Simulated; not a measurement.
Theory: DFT PBE, scalar-relativistic, plane waves, PAW. All cells share a 420 eV cutoff and Γ-centred k meshes spaced at most about 0.3 Å⁻¹ (about 0.25 or finer for metals, 2π included). No spin polarisation.

All energies are static (0 K, no zero-point motion).

Two forms of LiZr4N3 were relaxed alike.

A.

Space group P6_3/mmc (No. 194). a = 3.227 Å, b = 3.227 Å, c = 26.719 Å, α = 90.00°, β = 90.00°, γ = 120.00°
| atom | site | symmetry | x | y | z |
| --- | --- | --- | --- | --- | --- |
| Li | 2c | -6m2 | 0.6667 | 0.3333 | 0.7500 |
| Zr | 4f | 3m. | 0.6667 | 0.3333 | 0.5523 |
| Zr | 4f | 3m. | 0.3333 | 0.6667 | 0.6493 |
| N | 4e | 3m. | 0.0000 | 0.0000 | 0.6044 |
| N | 2a | -3m. | 0.0000 | 0.0000 | 0.5000 |

B.

Space group P6_3/mmc (No. 194). a = 3.243 Å, b = 3.243 Å, c = 26.440 Å, α = 90.00°, β = 90.00°, γ = 120.00°
```
atom  site  symmetry       x       y       z
  Li    2c      -6m2  0.6667  0.3333  0.7500
  Zr    4e       3m.  0.0000  0.0000  0.8517
  Zr    4f       3m.  0.6667  0.3333  0.9484
   N    4f       3m.  0.3333  0.6667  0.8995
   N    2a      -3m.  0.0000  0.0000  0.0000
```

Question: Which would you expect to be lower, and how large is the difference?

Answer: B is lower, by 50 meV/atom. A has space group P6_3/mmc (No. 194), 15.1 Å³/atom and no gap on its mesh; B has space group P6_3/mmc (No. 194), 15.1 Å³/atom and no gap. Counting N atoms around Li and Zr (those within 1.25 times the shortest such distance or 1.15 times the sum of covalent radii; a plus sign parts nearer from farther groups; the shortest distance is added where it is long for a bond; a slash parts the counts of unlike sites), A has Li 6+6 from 4.3 Å, Zr 3/6 and B has Li 6+6 from 4.4 Å, Zr 3/6. In A, around Li lie 6 Li at 3.23 Å and 6 Zr at 3.27 Å; Zr on its first site has 6 N at 2.33 Å and 12 Zr at 3.19–3.36 Å; N on a site of symmetry 3m is surrounded by 6 Zr at 2.21–2.33 Å; 2 more sites not described. In B, Li has 6 Li at 3.24 Å and 6 Zr at 3.28 Å; Zr on its first site has 3 N at 2.26 Å, 9 Zr at 3.17–3.24 Å and 3 Li at 3.28 Å; around N on a site of symmetry 3m lie 6 Zr at 2.26–2.28 Å; 2 more sites not described. Both come from invented guesses. The lowest form computed isn't among them: it has space group R-3m (No. 166), 14.9 Å³/atom and lies 8 meV/atom below the best shown.

Cells relaxed within their symmetry can be saddle points. Some types were kept out of the candidates beforehand, so the set may lack a known form.
